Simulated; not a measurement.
The calculation used an electronic-structure code, DFT PBE, scalar-relativistic, plane waves, PAW. All cells share a 420 eV cutoff and Γ-centred k meshes spaced about 0.3 Å⁻¹ or finer (0.25 for metals, 2π included). No spin polarisation.

Relaxed forms of In₂TeBr₄:

Cell 1.

Space group I4/mmm (No. 139). a = 7.832 Å, b = 7.832 Å, c = 8.599 Å, α = 90.00°, β = 90.00°, γ = 90.00°
```
atom  site  symmetry       x       y       z
  In    4d      -4m2  0.0000  0.5000  0.2500
  Te    2a     4/mmm  0.0000  0.0000  0.0000
  Br    8h      m.2m  0.2513  0.2513  0.0000
```

Cell 2.

Space group Fmmm (No. 69). a = 8.000 Å, b = 8.599 Å, c = 15.329 Å, α = 90.00°, β = 90.00°, γ = 90.00°
| atom | site | symmetry | x | y | z |
| --- | --- | --- | --- | --- | --- |
| In | 8c | 2/m.. | 0.0000 | 0.2500 | 0.2500 |
| Te | 4b | mmm | 0.5000 | 0.0000 | 0.0000 |
| Br | 16n | .m. | 0.7559 | 0.0000 | 0.3703 |

Cell 3.

Space group Pm (No. 6). a = 6.907 Å, b = 4.539 Å, c = 8.808 Å, α = 90.00°, β = 90.82°, γ = 90.00°
```tsv
atom	site	symmetry	x	y	z
In	1b	m	0.2665	0.5000	0.1757
In	1b	m	0.7438	0.5000	0.7145
Te	1a	m	0.4909	0.0000	0.6451
Br	1a	m	0.3634	0.0000	0.9506
Br	1a	m	0.5909	0.0000	0.3518
Br	1b	m	0.0366	0.5000	0.5422
Br	1b	m	0.8419	0.5000	0.9951
```

Cell 4.

Space group Pm (No. 6). a = 6.951 Å, b = 4.129 Å, c = 9.130 Å, α = 90.00°, β = 93.24°, γ = 90.00°
| atom | site | symmetry | x | y | z |
| --- | --- | --- | --- | --- | --- |
| In | 1b | m | 0.5607 | 0.5000 | 0.4727 |
| In | 1a | m | 0.9037 | 0.0000 | 0.9367 |
| Te | 1b | m | 0.5680 | 0.5000 | 0.9765 |
| Br | 1b | m | 0.7990 | 0.5000 | 0.2452 |
| Br | 1b | m | 0.3509 | 0.5000 | 0.7164 |
| Br | 1a | m | 0.3405 | 0.0000 | 0.3510 |
| Br | 1a | m | 0.7968 | 0.0000 | 0.5991 |

Their energies and Kohn–Sham gaps, in order of energy:

| row | ΔE (meV/atom) | gap on mesh (eV) |
| --- | --- | --- |
| a | 0 | 1.64 |
| b | 75 | none |
| c | 101 | 1.28 |
| d | 130 | 0.46 |

Question: Which row belongs to which cell?

Answer: Row a is cell 3, row b is cell 4, row c is cell 1, row d is cell 2. Counting Br atoms around In and Te (those within 1.25 times the shortest such distance or 1.15 times the sum of covalent radii; a plus sign parts nearer from farther groups; the shortest distance is added where it is long for a bond; a slash parts the counts of unlike sites): cell 1 (I4/mmm, 37.7 Å³/atom) has In 8 from 3.5 Å, Te 4; cell 2 (Fmmm, 37.7 Å³/atom) has In 8 from 3.4 Å, Te 4; cell 3 (Pm, 39.4 Å³/atom) has In 2/6 from 3.1 Å, Te 2; cell 4 (Pm, 37.4 Å³/atom) has In 1+2 from 3.1 Å/6, Te 2.

Gaps are read on each cell's k mesh and can be smaller between its points; Kohn–Sham gaps at this level usually fall short of measured ones, and a small gap can close altogether. Weakly bound directions are ill-defined at this level, which has no dispersion term (Pm at 37.4 Å³/atom), and this can change margins and order among such cells. These runs have no spin–orbit coupling, which can matter for Te. The zero gap of Pm at 37.4 Å³/atom may come from the functional, which often closes small gaps. Cells relaxed within their symmetry can be saddle points.

Run times: 4 of the runs behind this (PBE cell relaxation; inputs of 7 atoms) took 3.6 to 15 min of wall time each, on one thread of AMD EPYC (Zen 3). Launch command: `dft run input.yaml --threads 1 --pin off --max-ram 2560MiB --backend cpu --events-out ev --progress --plain --runs-dir out`. The hosts were shared, and the program was a development build.
